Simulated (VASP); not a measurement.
# PbTe: infrared activities and static dielectric tensor

PbTe, Fm-3m (no. 225), 2 atoms in the cell. PBE, infrared activities and static dielectric tensor; PAW potentials Pb_d, Te (PBE set).

Geometry: relaxed with this functional.

## Input

INCAR:
```
SYSTEM = TePb
PREC = Accurate
ENCUT = 430
EDIFF = 1E-8
ISMEAR = 0
SIGMA = 0.02
LREAL = .FALSE.
LASPH = .TRUE.
ALGO = Normal
NELM = 120
LWAVE = .FALSE.
LCHARG = .FALSE.
GGA = PE
IBRION = 8
NSW = 1
LEPSILON = .TRUE.
KPAR = 2
```

KPOINTS:
```
Automatic mesh
0
Gamma
  14 14 14
  0 0 0
```

POSCAR:
```
TePb
1.0
    0.0000000000      3.2847186059      3.2847186059
    3.2847186059      0.0000000000      3.2847186059
    3.2847186059      3.2847186059      0.0000000000
Pb Te
1 1
Direct
    0.0000000000      0.0000000000      0.0000000000
    0.5000000000      0.5000000000      0.5000000000
```

Commands:
```
cat potpaw_PBE.64/Pb_d/POTCAR potpaw_PBE.64/Te/POTCAR > POTCAR
mpirun -np 2 vasp_std > vasp.out
```

## Result

- Static dielectric constant, mean: 448.62
- Ion-clamped dielectric constant, mean: 26.35
- Lowest optical mode (cm⁻¹, negative if imaginary): 26

Zone-centre modes:

| cm⁻¹ | infrared activity (e²/amu) |
|---|---|
| 26.0 | 0.415 |
| 26.0 | 0.415 |
| 26.0 | 0.415 |

Born effective charges (e):

| atom | xx | yy | zz | largest off-diagonal |
|---|---|---|---|---|
| Pb1 | 5.73 | 5.73 | 5.73 | 0.00 |
| Te2 | -5.73 | -5.73 | -5.73 | 0.00 |

Limits: there is no spin-orbit coupling, which changes the gap and with it the response; the cell was relaxed beforehand at a higher cutoff and on a dense mesh; whether these settings would do for relaxing it wasn't tried.

VASP 6.6.1 took 332 s on 2 cores (Intel Xeon 6975P-C (Granite Rapids)), a shared host.
